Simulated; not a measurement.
Level of theory: DFT PBE, scalar-relativistic, plane waves, PAW. All cells share a 420 eV cutoff and Γ-centred k meshes spaced at most about 0.3 Å⁻¹ (about 0.25 or finer for metals, 2π included). No spin polarisation.

All energies are static (0 K, no zero-point motion).

Problem. Which of these relaxed structures of Ta3N is the lowest in energy?
A.

```cif
data_structure
_symmetry_space_group_name_H-M 'P6_3/mmc'
_symmetry_Int_Tables_number 194
_cell_length_a 4.6488
_cell_length_b 4.6488
_cell_length_c 6.7050
_cell_angle_alpha 90.000
_cell_angle_beta 90.000
_cell_angle_gamma 120.000
_cell_volume 125.49
loop_
_atom_site_label
_atom_site_type_symbol
_atom_site_symmetry_multiplicity
_atom_site_Wyckoff_symbol
_atom_site_fract_x
_atom_site_fract_y
_atom_site_fract_z
_atom_site_occupancy
Ta1 Ta 2 b 0.00000 0.00000 0.25000 1
Ta2 Ta 4 f 0.33333 0.66667 0.54943 1
N1 N 2 c 0.33333 0.66667 0.25000 1
```

B.

```cif
data_structure
_symmetry_space_group_name_H-M 'R-3m:H'
_symmetry_Int_Tables_number 166
_cell_length_a 3.0792
_cell_length_b 3.0792
_cell_length_c 21.9248
_cell_angle_alpha 90.000
_cell_angle_beta 90.000
_cell_angle_gamma 120.000
_cell_volume 180.02
loop_
_atom_site_label
_atom_site_type_symbol
_atom_site_symmetry_multiplicity
_atom_site_Wyckoff_symbol
_atom_site_fract_x
_atom_site_fract_y
_atom_site_fract_z
_atom_site_occupancy
Ta1 Ta 6 c 0.00000 0.00000 0.72421 1
Ta2 Ta 3 b 0.66667 0.33333 0.83333 1
N1 N 3 a 0.00000 0.00000 0.00000 1
```

C.

```cif
data_structure
_symmetry_space_group_name_H-M 'P-62m'
_symmetry_Int_Tables_number 189
_cell_length_a 5.3653
_cell_length_b 5.3653
_cell_length_c 2.8509
_cell_angle_alpha 90.000
_cell_angle_beta 90.000
_cell_angle_gamma 120.000
_cell_volume 71.07
loop_
_atom_site_label
_atom_site_type_symbol
_atom_site_symmetry_multiplicity
_atom_site_Wyckoff_symbol
_atom_site_fract_x
_atom_site_fract_y
_atom_site_fract_z
_atom_site_occupancy
Ta1 Ta 3 g 0.64072 0.00000 0.50000 1
N1 N 1 b 0.00000 0.00000 0.50000 1
```

D.

```cif
data_structure
_symmetry_space_group_name_H-M 'P-3m1'
_symmetry_Int_Tables_number 164
_cell_length_a 3.0218
_cell_length_b 3.0218
_cell_length_c 7.5576
_cell_angle_alpha 90.000
_cell_angle_beta 90.000
_cell_angle_gamma 120.000
_cell_volume 59.76
loop_
_atom_site_label
_atom_site_type_symbol
_atom_site_symmetry_multiplicity
_atom_site_Wyckoff_symbol
_atom_site_fract_x
_atom_site_fract_y
_atom_site_fract_z
_atom_site_occupancy
Ta1 Ta 1 b 0.00000 0.00000 0.50000 1
Ta2 Ta 2 d 0.33333 0.66667 0.17360 1
N1 N 1 a 0.00000 0.00000 0.00000 1
```

Solution. B. The next of these, D, lies 113 meV/atom higher. Forms: B R-3m; D P-3m1; C P-62m; A P6_3/mmc. Counting Ta atoms around N (those within 1.25 times the shortest such distance or 1.15 times the sum of covalent radii; a plus sign parts nearer from farther groups): B has N 6; D has N 6; C has N 3; A has N 2+3. Origin: A, B and C, invented; D, reached from a Materials Project cell.

For metals, differences of a few meV/atom aren't resolved. Spin–orbit coupling, which can matter for Ta, is left out. Cells relaxed within their symmetry can be saddle points. Some structure types and database cells were kept out of the candidates from the start, so a known form may be missing.
